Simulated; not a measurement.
The elements of this relaxed trial crystal are hidden behind letters.

```
lattice vectors (Å)
   3.1642    0.0000    0.0000
  -1.5821    2.7402    0.0000
   0.0000    0.0000   15.5656
fractional positions
X 0.6667 0.3333 0.8338
X 0.3333 0.6667 0.3338
Z 0.6667 0.3333 0.1630
Z 0.6667 0.3333 0.5029
Z 0.3333 0.6667 0.6630
Z 0.3333 0.6667 0.0029
Q 0.6667 0.3333 0.2866
Q 0.6667 0.3333 0.6270
Q 0.6667 0.3333 0.9667
Q 0.3333 0.6667 0.1270
Q 0.3333 0.6667 0.4667
Q 0.3333 0.6667 0.7866
```

Method: DFT PBE, scalar-relativistic, plane waves, PAW. The final run on the 12-atom cell used 420 eV, a Γ-centred 12×12×4 mesh, 0.10 eV smearing and no spin polarisation.

```
Space group                                 : P6_3mc (No. 186)
Conventional cell                           : a = 3.164 Å, c = 15.566 Å
Volume per atom                             : 11.25 Å³
Density                                     : 3.54 g/cm³
Energy over the elements                    : −1.26 eV/atom
Gap on the 12×12×4 mesh of the 12-atom cell : 0 eV (a metal)
```

Energies are uncorrected and count from the elements' standard states at the same level.

Task: X is a d-block element of period 4, Z is a p-block element of period 3 and Q is a p-block element of period 2. Which elements are they?

Result: X = Ti, Z = Al, Q = N, so the formula is TiAl2N3. Density times volume gives a mean mass of 3.54 × 11.25/1.6605 = 24.0 u per atom, and this set has 24.0 u. Ti has 4 N at 1.97–2.07 Å; Al on its first site has 4 N at 1.91–1.92 Å; N on its first site has 1 Al at 1.92 Å and 3 Ti at 1.97 Å; 3 more sites not described. Other sets within the hints have nearly the same mass, so mass alone doesn't settle it; this one was computed.

A structure relaxed within its symmetry needn't be a true minimum.

Wall times with 12 atoms in the input, where recorded: PBE single point, 30 s; PBE cell relaxation (2 runs), 2.3 to 3.5 min each. They ran on one thread of Intel Xeon Platinum 8259CL (Skylake/Cascade Lake). Launch command: `dft run input.yaml --threads 1 --pin off --max-ram 2560MiB --backend cpu --events-out ev --progress --plain --runs-dir out`. This isn't a like-for-like benchmark. The hosts were shared with other jobs. The program was a development build.
